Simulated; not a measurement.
Trial structures of BeAu: starts and ends

Method: DFT PBE, scalar-relativistic, plane waves, PAW. All cells share a 420 eV cutoff and Γ-centred k meshes spaced at most about 0.3 Å⁻¹ (about 0.25 or finer for metals, 2π included). No spin polarisation in the final relaxations.

Each guess was relaxed in cell and atoms at zero pressure, within the symmetry of its start. All energies are static (0 K, no zero-point motion). Coordination counts all near atoms (those within 1.25 times the shortest distance at each site; a plus sign parts nearer from farther groups).

| guess | made from | start group | V start (Å³/atom) | end group | V end (Å³/atom) | coordination at the end | gap on mesh (eV) | E over the lowest end (meV/atom) |
| --- | --- | --- | --- | --- | --- | --- | --- | --- |
| 1 | PdO type | P4_2/mmc | 14.3 | P4_2/mmc | 15.1 | Be 4+4, Au 4+4 | 0 | 317 |
| 2 | YSb type | Fm-3m | 15.1 | Fm-3m (rock salt) | 14.3 | Be 6, Au 6 | 0 | 144 |
| 3 | random cell | P6/mmm | 14.3 | P6/mmm | 15.6 | Be 2+6, Au 2+6 | 0 | 562 |
| 4 | TiS type | P-6m2 | 11.1 | P-6m2 (tungsten carbide) | 14.2 | Be 6+2, Au 6+2 | 0 | 0 |
| 5 | InP type | F-43m | 15.1 | ? | ? | ? | ? | ? |

Guess 5 as it starts:

Space group F-43m (No. 216). a = 4.947 Å, b = 4.947 Å, c = 4.947 Å, α = 90.00°, β = 90.00°, γ = 90.00°
| atom | site | symmetry | x | y | z |
| --- | --- | --- | --- | --- | --- |
| Be | 4a | -43m | 0.0000 | 0.0000 | 0.0000 |
| Au | 4d | -43m | 0.2500 | 0.2500 | 0.7500 |

Question: Fill in the missing row: what does this guess relax into, and where does it rank?

Answer: It ends in the zinc blende type, space group F-43m (No. 216), with a = 5.209 Å, 17.7 Å³/atom and no gap. It lies 0.34 eV/atom over the lowest end, above guess 1 and below guess 3. Counting all near atoms, this end has Be 4, Au 4 and the lowest (guess 4) has Be 6+2, Au 6+2.

```
CELL_PARAMETERS angstrom
0.00000 2.60439 2.60439
2.60439 0.00000 2.60439
2.60439 2.60439 0.00000
ATOMIC_POSITIONS crystal
Be 0.00000 0.00000 0.00000
Au 0.25000 0.25000 0.25000
```

The zero of energy is the elements' standard structures at the same level; no fitted shifts are applied.

Question: Is the lowest end bound against the elements?

Answer: Yes: its formation energy is −0.05 eV/atom. Whether it is stable depends on the other phases of the system, which aren't compared here.

Spin–orbit coupling, which can matter for Au, is left out. Cells relaxed within their symmetry can be saddle points. The part of the Crystallography Open Database at hand lists BeAu in space group No. 198, which no cell shown has. Some structure types and database cells were kept out of the candidates from the start, so a known form may be missing.

Time and hardware: 5 of the runs behind this (PBE cell relaxation; inputs of 2 to 4 atoms) needed 16 s to 1.7 min of wall time each (median 40 s), on one thread of Arm Neoverse V2. Launch command: `dft run input.yaml --threads 1 --pin off --max-ram 2560MiB --backend cpu --events-out ev --progress --plain --runs-dir out`. The hosts were shared, so the times are rough. The program was a development build.
